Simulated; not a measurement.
The calculation used DFT PBE, scalar-relativistic, plane waves, PAW. All cells share a 420 eV cutoff and Γ-centred k meshes spaced at most about 0.3 Å⁻¹ (about 0.25 or finer for metals, 2π included). No spin polarisation.

Temperature and zero-point effects are left out.

Question: Which of these relaxed structures of Hf3Si2W is the lowest in energy?
A.

```cif
data_structure
_symmetry_space_group_name_H-M 'P-4m2'
_symmetry_Int_Tables_number 115
_cell_length_a 3.8309
_cell_length_b 3.8309
_cell_length_c 7.3721
_cell_angle_alpha 90.000
_cell_angle_beta 90.000
_cell_angle_gamma 90.000
_cell_volume 108.19
loop_
_atom_site_label
_atom_site_type_symbol
_atom_site_symmetry_multiplicity
_atom_site_Wyckoff_symbol
_atom_site_fract_x
_atom_site_fract_y
_atom_site_fract_z
_atom_site_occupancy
Hf1 Hf 1 b 0.50000 0.50000 0.00000 1
Hf2 Hf 2 g 0.00000 0.50000 0.36304 1
Si1 Si 2 g 0.00000 0.50000 0.73642 1
W1 W 1 a 0.00000 0.00000 0.00000 1
```

B.

```cif
data_structure
_symmetry_space_group_name_H-M 'P6/mmm'
_symmetry_Int_Tables_number 191
_cell_length_a 5.5152
_cell_length_b 5.5152
_cell_length_c 4.3914
_cell_angle_alpha 90.000
_cell_angle_beta 90.000
_cell_angle_gamma 120.000
_cell_volume 115.68
loop_
_atom_site_label
_atom_site_type_symbol
_atom_site_symmetry_multiplicity
_atom_site_Wyckoff_symbol
_atom_site_fract_x
_atom_site_fract_y
_atom_site_fract_z
_atom_site_occupancy
Hf1 Hf 3 g 0.50000 0.00000 0.50000 1
Si1 Si 2 c 0.33333 0.66667 0.00000 1
W1 W 1 a 0.00000 0.00000 0.00000 1
```

Answer: A. The other, B, lies 0.98 eV/atom higher. Forms: A P-4m2; B P6/mmm. Counting Si atoms around Hf and W (those within 1.25 times the shortest such distance or 1.15 times the sum of covalent radii, 1.27 where that leaves under three; a slash parts the counts of unlike sites): A has Hf 4/5, W 4; B has Hf 4, W 6. Both come from invented guesses.

Spin–orbit coupling, which can matter for Hf and W, is left out. Cells relaxed within their symmetry can be saddle points. Some types were kept out of the candidates beforehand, so the set may lack a known form.
